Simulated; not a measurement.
# Structure search for Cs2H

The calculation used DFT PBE, scalar-relativistic, plane waves, PAW. Settings: cutoff 420 eV, Γ-centred meshes spaced at most about 0.3 Å⁻¹, and about 0.25 Å⁻¹ or finer for metals (2π included), Gaussian smearing. No spin polarisation.

Energies over the elements count from the elements' standard structures at the same level (H₂ as a molecule), with no fitted energy shifts.

All energies are static (0 K, no zero-point motion). Larger cells and other orderings weren't all tried, so the list isn't exhaustive. For metals, differences of a few meV/atom aren't resolved. With hydrogen, zero-point motion can shift formation energies by some tens of meV/atom.

Invented guesses were relaxed alike, and ends that match in structure were merged. ΔE counts from the first row. Coordination counts H atoms around Cs (those within 1.25 times the shortest such distance or 1.15 times the sum of covalent radii; a plus sign parts nearer from farther groups). The ends were matched against large subsets of the Crystallography Open Database and the Materials Project, so a missing match doesn't prove that a structure is unreported.

```json
{"#": "1", "reached from": "MgGa2 type (P6_3/mmc)", "type and space group": "P6_3/mmc (No. 194)", "atoms": "6", "Å³/atom": "55.2", "coordination": "Cs 3", "ΔE (meV/atom)": "0", "gap on mesh (eV)": "0.00", "in databases": "no match"}
{"#": "2", "reached from": "anti-rutile type (P4_2/mnm)", "type and space group": "anti-rutile, P4_2/mnm (No. 136)", "atoms": "6", "Å³/atom": "54.3", "coordination": "Cs 2+1", "ΔE (meV/atom)": "7", "gap on mesh (eV)": "0.00", "in databases": "no match"}
{"#": "3", "reached from": "anti-CaC2 type (I4/mmm)", "type and space group": "I4/mmm (No. 139)", "atoms": "3", "Å³/atom": "100.5", "coordination": "Cs 1", "ΔE (meV/atom)": "218", "gap on mesh (eV)": "0.00", "in databases": "no match"}
{"#": "4", "reached from": "random cell", "type and space group": "P6/mmm (No. 191)", "atoms": "3", "Å³/atom": "64.6", "coordination": "Cs 3", "ΔE (meV/atom)": "405", "gap on mesh (eV)": "0.00", "in databases": "no match"}
```

The lowest: Space group P6_3/mmc (No. 194), hexagonal, a = 4.689 Å, c = 17.392 Å. Cs is surrounded by 3 H at 3.34 Å, 1 Cs at 3.90 Å and 6 Cs at 4.69 Å; around H lie 6 Cs at 3.34 Å. Its energy over the elements is −0.01 eV/atom. The formation energy is too near zero to say whether this cell lies below the elements. An observed structure of this formula, if there is one, may be missing.

```
CELL_PARAMETERS angstrom
4.68947 0.00000 0.00000
-2.34473 4.06120 0.00000
0.00000 0.00000 17.39187
ATOMIC_POSITIONS crystal
Cs 0.33333 0.66667 0.36215
Cs 0.66667 0.33333 0.86215
Cs 0.33333 0.66667 0.13785
Cs 0.66667 0.33333 0.63785
H 0.00000 0.00000 0.25000
H 0.00000 0.00000 0.75000
```

The second: Space group P4_2/mnm (No. 136), tetragonal, a = 8.435 Å, c = 4.580 Å. Cs has 2 H at 3.19 Å, 1 H at 3.75 Å, 3 Cs at 4.43–4.58 Å and 8 Cs at 4.92 Å; H is surrounded by 4 Cs at 3.19 Å and 2 Cs at 3.75 Å. Counting H atoms around Cs, the first has Cs 3 and the second has Cs 2+1. Cells relaxed within their symmetry can be saddle points.

```
Cs H
1.0
     8.43483    0.00000    0.00000
     0.00000    8.43483    0.00000
     0.00000    0.00000    4.57985
Cs H
4 2
Direct
  0.31415 0.31415 0.00000
  0.18585 0.81415 0.50000
  0.68585 0.68585 0.00000
  0.81415 0.18585 0.50000
  0.00000 0.00000 0.00000
  0.50000 0.50000 0.50000
```

Some structure types and database cells were kept out of the candidates from the start, so a known form may be missing.
